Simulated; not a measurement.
**Field gradients at the nuclei of BaF₂**

```xyz
3
Lattice="4.2026 0.0000 0.0000 -2.1013 3.6396 0.0000 0.0000 0.0000 5.4100" Properties=species:S:1:pos:R:3 pbc="T T T"
Ba    0.0000    0.0000    0.0000
F     0.0000    2.4264    0.9808
F     2.1013    1.2132    4.4291
```

Atom numbers follow the list: Ba1, F2, F3.

The structure comes from a relaxation in the same program, started in the CdI2 type, and has space group P-3m1. Whether it is a known phase or the ground state wasn't checked.

Methods: DFT, PBE, all-electron PAW with datasets made for the crystal, scalar-relativistic; DFT, PBE, PAW with the program's default frozen-core files, scalar-relativistic.

For the crystal-made all-electron datasets (AE datasets): a Γ-centred 12×12×7 k mesh, Fermi–Dirac smearing of 0.08 eV, cutoff 300 eV (chosen by the program for this cell), no spin polarisation. PAW takes a cutoff of 420 eV at this cell. The runs share mesh, smearing and spin set-up.

Spin–orbit coupling is left out, which moves gradients at and beside heavy atoms by some per cent and at worst by a factor of two.

Vzz is the principal value of largest size of the traceless field-gradient tensor, in 10²¹ V/m², and η = (Vxx − Vyy)/Vzz with |Vzz| ≥ |Vyy| ≥ |Vxx|.

| site | site symmetry | Vzz (η), AE datasets | Vzz (η), PAW |
| --- | --- | --- | --- |
| Ba1 | -3m. | 21.34 (η = 0.00) | 21.33 (η = 0.00) |
| F2 | 3m. | -0.42 (η = 0.00) | -0.43 (η = 0.00) |

The Cartesian tensor at Ba1 from AE datasets, in 10²¹ V/m²:

```
-10.67   0.00   0.00
  0.00 -10.67   0.00
  0.00   0.00  21.34
```

Run times: of two timed runs behind this (inputs of 3 atoms), the shorter took 29 s of wall time and the longer 32 s, on one thread (processor not recorded). The program was a development build.
